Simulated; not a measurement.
A crystal relaxed with r2SCAN in a plane-wave code has space group Fm-3m (No. 225) and a = 6.941 Å.

| atom | site | x | y | z |
| --- | --- | --- | --- | --- |
| Cd | 4a | 0.0000 | 0.0000 | 0.0000 |
| Xx | 8c | 0.2500 | 0.7500 | 0.7500 |

With r2SCAN the valence top lies at X and the conduction bottom at Γ, 0.93 eV higher; the smallest vertical gap, at Γ, is 1.85 eV. The HSE06 gap is indirect, 1.41 eV (X to Γ), below the direct gap of 2.39 eV at Γ. With PBE the valence top lies at X and the conduction bottom at Γ, 0.31 eV higher; the smallest vertical gap, at Γ, is 1.23 eV. Meshes: r2SCAN 6×6×6, HSE06 4×4×4, PBE 6×6×6. r2SCAN's ε∞ is 5.0 in all directions.

Q: Which element is Xx?
A. Br
B. I
C. Cl
D. H

A: A. Xx is Br: CdBr₂ (fluorite). Cd has 8 Br at 3.01 Å; Br has 4 Cd at 3.01 Å.

No spin polarisation and no zero-point or thermal motion; the cell was built from a prototype and may be hypothetical.

Spin-orbit coupling is left out.

The meshes of the hybrids are coarse, so their gaps aren't converged to the digits shown.

Cost: 8 timed runs behind this (inputs of 3 atoms) needed 1.1 to 81 s of wall time each (median 6.3 s), on 2 threads of Arm Neoverse V2. Of these: PBE band structure, 1.9 s; HSE06 single point, 33 s. Each time covers all that its run computed. The hosts were shared, and the program was a development build.
